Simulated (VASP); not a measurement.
The system is AlGaN2.

```
Al Ga N
1.0
     1.47402    0.85103    4.81413
    -1.47402    0.85103    4.81413
     0.00000   -1.70205    4.81413
Al Ga N
1 1 2
Direct
  0.00000 0.00000 0.00000
  0.50000 0.50000 0.50000
  0.37500 0.37500 0.37500
  0.87500 0.87500 0.87500
```

The cell was built by a generator and needn't be a form met in nature.

```yaml
Program: VASP 6.6.1
Task: relaxation of cell and atoms
Functional: PBE
Potentials_or_basis: VASP PAW PBE potentials, release 64 (Al, Ga_d, N)
Cutoff: 600 eV
k_mesh: 10 × 10 × 10
Occupations: fermi-dirac, width 0.02 eV
Spin: no spin polarisation
```

At the start: pressure 60.6 GPa; volume 9.06 Å³/atom.

How do energy, volume and symmetry change on relaxing?

Over 11 steps the energy falls by 352.4 meV/atom and the volume is 11.20 Å³/atom (+23.7 %); space group R3m (No. 160, to 0.05 Å).

The path:
| step | energy change (eV) | largest force (eV/Å) | pressure (GPa) | volume (Å³) |
| --- | --- | --- | --- | --- |
| 1 | 0.0000 | 1.6611 | 60.63 | 36.23 |
| 2 | -0.0770 | 0.5416 | -27.11 | 57.35 |
| 3 | -1.4066 | 0.1447 | -1.72 | 45.25 |
| 4 | -1.4089 | 0.1480 | -0.43 | 44.92 |
| 5 | -1.4090 | 0.1497 | 0.32 | 44.74 |
| 6 | -1.4096 | 0.0552 | 0.26 | 44.75 |
| 7 | -1.4096 | 0.0280 | 0.27 | 44.74 |
| 8 | -1.4097 | 0.0042 | -0.15 | 44.85 |
| 9 | -1.4097 | 0.0075 | 0.00 | 44.81 |
| 10 | -1.4097 | 0.0064 | -0.03 | 44.81 |
| 11 | -1.4097 | 0.0010 | 0.00 | 44.81 |

Final structure:
```yaml
crystal:
  lattice:
    - [1.58220, 0.91348, 5.16745]
    - [-1.58220, 0.91348, 5.16745]
    - [0.00000, -1.82697, 5.16745]
  atoms:
    - { symbol: Al, position: [0.00026, 0.00026, 0.00026] }
    - { symbol: Ga, position: [0.49983, 0.49983, 0.49983] }
    - { symbol: N, position: [0.37209, 0.37209, 0.37209] }
    - { symbol: N, position: [0.87783, 0.87783, 0.87783] }
```

Caveat: the volume moved by over 15 % at a fixed basis, so the end points are rough.

The PBE cell relaxation behind this (4 atoms in its input) needed 23 min on one MPI rank of Intel Xeon Platinum 8559C (Emerald Rapids). The command was `mpirun -np 1 vasp_std > vasp.out`. The host was shared with other jobs, which can slow a run.
